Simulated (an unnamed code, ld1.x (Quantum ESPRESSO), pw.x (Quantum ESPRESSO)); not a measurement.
Fe (Z = 26): does the ultrasoft potential hold in the solid?

iron (Fe), ultrasoft, made with ld1.x (Quantum ESPRESSO) 7.5 (LDA (PW92), scalar-relativistic). Core [Ar], reference 3d6 4s2 4p0. Waves: 4s (bound): rcut 2.20, rcutus 2.30 bohr; 4s channel at 0.15 Ry: rcut 2.20, rcutus 2.30 bohr; 4p (bound, empty): rcut 2.80, rcutus 3.90 bohr; 4p channel at 1.2 Ry: rcut 2.80, rcutus 3.90 bohr; 3d (bound): rcut 1.60, rcutus 2.00 bohr; 3d channel at -0.15 Ry: rcut 1.60, rcutus 2.00 bohr. Local part: all-electron potential smoothed inside 2.20 bohr (lloc = -1). Core correction: none. Augmentation charge: PSQ, inside the norm-conserving radii.

Atomic tests: cutoffs needed: 25 Ry and 40 Ry (the cutoffs (Ry, on a coarse ladder) from which the occupation-weighted sum of valence levels, in a spherical-Bessel basis at the reference potential, stays within 10 and 1 mRy of its value at 400 Ry); ghost test: no extra level below or beside the all-electron valence levels (s, p, d, f tested) (spherical-Bessel basis up to 400 Ry, 20 bohr box); largest excitation error: -178 meV (all-electron minus pseudo) for 3d5 4s2 4p1, out of 7 test configurations.

Crystal test: diamond Fe in pw.x 7.5, no spin, 10³ k-points, Fermi–Dirac smearing 0.01 Ry, cutoffs 50/400 Ry. The reference is all-electron LAPW (unnamed code) with the same functional, mesh and smearing; V0 and B0 come from Birch–Murnaghan fits to the pressures at five volumes. Errors are pseudo minus all-electron; Δ is the rms difference of the E(V) curves that follow from these fits, minima aligned, over ±6 % about the mean V0. Mesh and smearing are coarse, so the numbers serve the comparison and aren't converged zero-temperature values; the lattice is a test structure that the element need not adopt. Spin polarisation and strong correlation are left out, which matters for this element.

All-electron: a0 = 4.758 Å (V0 = 13.46 Å³/atom), B0 = 188.1 GPa.

Question: How far does the potential miss the all-electron equation of state?

Answer: mean pressure error (GPa): -11.93. The pressure does not cross zero within the volumes sampled, so no fit is given. The largest radius (3.90 bohr) exceeds half the bond length (1.95 bohr), so the spheres overlap, which is one possible source of error among others. This is a poor potential for the solid.

```
V (Å³/atom)  P all-electron (GPa)  P pseudo (GPa)
     12.788                 10.80           -5.81
     13.124                  5.03           -8.60
     13.461                 -0.01          -11.38
     13.798                 -4.41          -14.07
     14.134                 -8.24          -16.63
```

Question: At the middle volume, how do free energy and pressure move when the wave cutoff is lowered (ecutrho held at 400 Ry)?

Answer:

```tsv
cutoff (Ry)	shift of F (meV/atom)	shift of P (GPa)
22	+211.3	-13.52
30	+73.8	-0.49
40	+9.1	-1.08
```

The run at the middle volume (47 k-points, 9 iterations) took about 14 s on one core of a shared host (Neoverse-V1, 32 threads, 247 GiB, load 22).
